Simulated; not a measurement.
Theory: DFT PBE, scalar-relativistic, plane waves, PAW. All cells share a 420 eV cutoff and Γ-centred k meshes spaced about 0.3 Å⁻¹ or finer (0.25 for metals, 2π included). No spin polarisation in the final relaxations.

These are static total energies at zero pressure. All come from trial cells, and lower structures may exist.

Question: Which of these relaxed structures of HfIn2Se5 is the lowest in energy?
A.

```
CELL_PARAMETERS angstrom
2.36769 -7.21674 0.00000
2.36769 7.21674 0.00000
0.00000 0.00000 14.21915
ATOMIC_POSITIONS crystal
Hf 0.83270 0.16730 0.75000
Hf 0.16730 0.83270 0.25000
In 0.14534 0.85466 0.51847
In 0.14534 0.85466 0.98153
In 0.85466 0.14534 0.01847
In 0.85466 0.14534 0.48153
Se 0.69088 0.30912 0.59699
Se 0.96286 0.03714 0.62641
Se 0.26086 0.73914 0.75000
Se 0.69088 0.30912 0.90301
Se 0.96286 0.03714 0.87359
Se 0.30912 0.69088 0.09699
Se 0.03714 0.96286 0.12641
Se 0.73914 0.26086 0.25000
Se 0.30912 0.69088 0.40301
Se 0.03714 0.96286 0.37359
```

B.

```
CELL_PARAMETERS angstrom
3.96679 0.00000 0.00000
-1.98339 3.43534 0.00000
0.00000 0.00000 17.75903
ATOMIC_POSITIONS crystal
Hf 0.00000 0.00000 0.00023
In 0.66667 0.33333 0.62087
In 0.33333 0.66667 0.38112
Se 0.00000 0.00000 0.69478
Se 0.66667 0.33333 0.47756
Se 0.00000 0.00000 0.30305
Se 0.33333 0.66667 0.08344
Se 0.66667 0.33333 0.91594
```

Answer: B. It has space group P3m1 (No. 156); the next, A, with space group Cmcm (No. 63), lies 120 meV/atom higher. Counting Se atoms around Hf and In (those within 1.25 times the shortest such distance or 1.15 times the sum of covalent radii; a plus sign parts nearer from farther groups; a slash parts the counts of unlike sites), the lowest has Hf 6, In 4/6 and the next has Hf 4+2, In 5.

No dispersion correction is applied, so the spacing and binding between layers, chains or molecules are poorly described (P3m1), and this can change margins and order among such cells. These runs have no spin–orbit coupling, which can matter for Hf. With atoms moved at random, P3m1 came back. Without a clear test, and held by symmetry: Cmcm. Some candidate types were left out of the draw beforehand, so a known form may be missing.

Run times: 4 of the runs behind this (PBE cell relaxation; inputs of 8 to 16 atoms) took 26 s to 13 min of wall time each, on one thread of Intel Xeon 6975P-C (Granite Rapids). Launch command: `dft run input.yaml --threads 1 --pin off --max-ram 2560MiB --backend cpu --events-out ev --progress --plain --runs-dir out`. The hosts were shared, so the times are rough. The program was a development build.
